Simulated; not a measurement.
# O-17 NMR of the central transition in LuPO4

Cell: a structure deposited in the COD (listed for 573 K), its atoms then relaxed with PBE in this cell.

Space group I4_1/amd:1 (No. 141); a = 6.7989, c = 5.9664 Å.

| site | Wyckoff | site symmetry | x | y | z |
| --- | --- | --- | --- | --- | --- |
| Lu | 4a | -4m2 | 0.0000 | 0.5000 | 0.2500 |
| P | 4b | -4m2 | 0.0000 | 0.0000 | 0.5000 |
| O | 16h | .m. | 0.0000 | 0.1775 | 0.3371 |

One atom of each set is listed; the run and its k-mesh use a cell of 12 atoms with edges of 5.66, 5.66, 5.66 Å.

Computed with an electronic-structure code: DFT, r2SCAN, plane waves and PAW, scalar-relativistic, 500 eV cutoff, Γ-centred 5×5×5 k-points, Fermi–Dirac smearing 0.02 eV.

O-17 has I = 5/2 and Q = -25.58 mb (Pyykkö 2018); at 28.2 T its Larmor frequency is ν₀ = 162.8 MHz. Only the quadrupole interaction is simulated: positions count from each site's isotropic chemical shift, and J coupling is left out, as are shift anisotropy and dipolar coupling, which fast spinning averages.

Task: Simulate the second-order pattern (fast magic-angle spinning, Gaussian broadening 0.1 kHz) of site O (1 P at 1.55 Å, 2 Lu at 2.25–2.35 Å).

Result: The calculation gives C_Q = -5.82 MHz and η = 0.18, so ν_Q = 0.873 MHz and the centre of gravity lies at -7.76 ppm (-1.26 kHz).

offset (kHz), height and a bar:
```
   -3.262          0 
   -3.126          4 #
   -2.991          8 ##
   -2.855          8 ##
   -2.719          8 ##
   -2.584          9 ###
   -2.448          9 ###
   -2.312          9 ###
   -2.177         17 #####
   -2.041         52 ################
   -1.905         82 #########################
   -1.770         87 ##########################
   -1.634         65 ####################
   -1.498         59 ##################
   -1.363         56 #################
   -1.227         56 #################
   -1.092         58 #################
   -0.956         63 ###################
   -0.820         72 ######################
   -0.685        100 ##############################
   -0.549         98 #############################
   -0.413         71 #####################
   -0.278         24 #######
   -0.142          0
```

At O V_zz points along its shortest bond, to P (within 4°).

The largest force is 0.5 eV/Å, so the atoms aren't at the calculated equilibrium and relaxing them would move these values. Without spin–orbit coupling the gradients at and beside Lu can be off by some per cent, at some sites by more.

The run took 33 s of wall time (33 s of CPU time) and 0.88 GiB at its peak, on 1 thread of Arm Neoverse V2 (aarch64; 8 cores open to the job, memory cap 2.5 GiB, no GPU), a shared host with a load of 0.5 a core.
